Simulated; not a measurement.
Cu Kα1 powder pattern (kinematic, no thermal factors).
2θ (°) (relative intensity): 13.89 (4), 18.02 (2), 21.48 (16), 22.82 (59), 25.67 (16), 28.00 (9), 28.18 (1), 31.54 (100), 33.49 (9), 35.56 (35), 36.50 (27), 40.14 (15), 42.55 (11), 42.74 (6), 43.77 (16), 45.16 (7), 46.55 (10), 46.62 (5), 48.14 (2), 49.92 (15), 51.81 (4), 51.87 (23), 52.76 (3), 56.21 (4), 57.28 (9), 58.03 (5), 58.26 (13), 61.12 (3), 61.89 (2), 62.61 (13), 62.69 (6), 63.79 (1), 65.58 (11), 65.81 (7), 65.86 (3), 68.15 (3), 72.75 (8), 72.82 (3), 74.77 (8), 75.06 (4), 75.43 (4), 76.94 (1), 77.56 (3), 77.95 (2), 78.17 (3), 78.51 (4), 80.57 (1), 81.40 (1), 83.30 (1), 84.80 (1), 85.84 (1), 86.46 (5), 88.34 (5), 88.79 (5), 88.99 (3), 89.82 (6)

The pattern is computed from a structure relaxed with DFT PBE, scalar-relativistic, plane waves, PAW. No spin polarisation. Its elements are In, S.

Q: Give the structure.

A: In$_{2}$S$_{3}$.
Space group Pmm2 (No. 25). a = 4.133 Å, b = 4.920 Å, c = 6.369 Å, α = 90.00°, β = 90.00°, γ = 90.00°
```json
{"atom": "In", "site": "1c", "symmetry": "mm2", "x": "0.5000", "y": "0.0000", "z": "0.0523"}
{"atom": "In", "site": "1d", "symmetry": "mm2", "x": "0.5000", "y": "0.5000", "z": "0.4601"}
{"atom": "S", "site": "1b", "symmetry": "mm2", "x": "0.0000", "y": "0.5000", "z": "0.1277"}
{"atom": "S", "site": "1b", "symmetry": "mm2", "x": "0.0000", "y": "0.5000", "z": "0.7933"}
{"atom": "S", "site": "1a", "symmetry": "mm2", "x": "0.0000", "y": "0.0000", "z": "0.7386"}
```

A pattern alone doesn't exclude other cells with like lines; this is the one computed.

The structure comes from a generated guess; another structure or a mixture of phases may lie lower.

Wall times with 5 atoms in the input, where recorded: PBE single point, 2.3 min; PBE cell relaxation, 3.4 min. They ran on one thread of Intel Xeon at 2.8 GHz (Skylake/Cascade Lake). Launch command: `dft run input.yaml --threads 1 --pin off --max-ram 2560MiB --backend cpu --events-out ev --progress --plain --runs-dir out`. Each time covers all that its run computed. The hosts were shared, and the program was a development build.
